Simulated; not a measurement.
Method: DFT PBE, scalar-relativistic, plane waves, PAW. All cells share a 420 eV cutoff and Γ-centred k meshes spaced at most about 0.3 Å⁻¹ (about 0.25 or finer for metals, 2π included). Spin is collinear in cells that carry moments; the others ran without spin or lost their moments.

These are static total energies at zero pressure.

Two relaxed structures of Sc4Te:

A. (no moments) Space group P-43m (No. 215), cubic, a = 5.400 Å. Sc is surrounded by 1 Te at 2.75 Å and 3 Sc at 3.14 Å; Te is surrounded by 4 Sc at 2.75 Å.

B. (parallel moments up to 0.2 μB) Space group Pm-3m (No. 221), cubic, a = 5.321 Å. Around Sc on a site of symmetry 4/mmm lie 2 Te at 2.66 Å and 12 Sc at 3.76 Å; around Sc on a site of symmetry m-3m lie 12 Sc at 3.76 Å; Te is surrounded by 6 Sc at 2.66 Å.

Question: Which is lower in energy, and by how much?

Answer: B is lower, by 115 meV/atom. A has space group P-43m (No. 215), 31.5 Å³/atom and no gap on its mesh; B has space group Pm-3m (No. 221), 30.1 Å³/atom and no gap. Counting Sc atoms around Te (those within 1.25 times the shortest such distance or 1.15 times the sum of covalent radii), A has Te 4 and B has Te 6. Their magnetic states differ too, which can make part of the margin. The denser one is the lower, and pressure would at first widen the difference. Even the lower one lies +0.12 eV/atom against the reference forms of the elements (uncorrected), so neither is stable at this level. Both come from invented guesses.

These runs have no spin–orbit coupling, which can matter for Te. Another magnetic order may lie lower. Cells relaxed within their symmetry can be saddle points.
